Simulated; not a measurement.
## PbCl₄: start and end of a relaxation

The guess for PbCl₄ was made by a generator: ordered vacancies on the cation sites of fluorite (P4/mmm, No. 123) (occupants of the shared sites, in ratio, Pb: 1, vacant: 1). Its size is a rough estimate.

start:

Space group P4/mmm (No. 123). a = 4.083 Å, b = 4.083 Å, c = 5.775 Å, α = 90.00°, β = 90.00°, γ = 90.00°
| atom | site | symmetry | x | y | z |
| --- | --- | --- | --- | --- | --- |
| Pb | 1a | 4/mmm | 0.0000 | 0.0000 | 0.0000 |
| Cl | 4i | 2mm. | 0.5000 | 0.0000 | 0.2500 |

Computed with DFT PBE, scalar-relativistic, plane waves, PAW. Cutoff 420 eV, Gaussian smearing, Γ-centred meshes. Cell and atoms relax first on a coarse mesh and then on a finer one. In between, the cell is made exact in the group found at 0.06 Å. In metals the finer mesh still leaves noise of several meV/atom or more. The steps can't lower the symmetry of their start. No spin polarisation.

end:

Space group P4/mmm (No. 123). a = 4.591 Å, b = 4.591 Å, c = 7.634 Å, α = 90.00°, β = 90.00°, γ = 90.00°
| atom | site | symmetry | x | y | z |
| --- | --- | --- | --- | --- | --- |
| Pb | 1a | 4/mmm | 0.0000 | 0.0000 | 0.0000 |
| Cl | 4i | 2mm. | 0.5000 | 0.0000 | 0.2288 |

The symmetry stays P4/mmm (No. 123). The volume per atom grows by 67.1 %, from 19.3 to 32.2 Å³. The shortest distance goes from 2.50 Å (Pb–Cl) to 2.88 Å (Pb–Cl). The ratio c/a of the conventional cell changes by a factor of 1.18. The energy falls by about 0.72 eV/atom (the start's value is from the coarse mesh).

```
Volume per atom                          : 32.2 Å³
Density                                  : 3.6 g/cm³
Formation energy                         : −0.39 eV/atom
Gap on the 8×8×6 mesh of the 5-atom cell : 0 eV (a metal)
```

The zero of energy is the elements' standard structures at the same level (Cl₂ as a molecule); no fitted shifts are applied. It lies below the elements, which doesn't yet make it stable against other compounds or structures.

The last run used Gaussian smearing of 0.10 eV. No dispersion correction is applied, so the spacing and binding between layers, chains or molecules are poorly described. Spin–orbit coupling, which can matter for Pb, is left out. The cell is a metal run without spin; a magnetic state may lie lower. A structure relaxed within its symmetry needn't be a true minimum. In all, the 3 runs took 2.2 min on 1 thread of Arm Neoverse V1 (shared host).
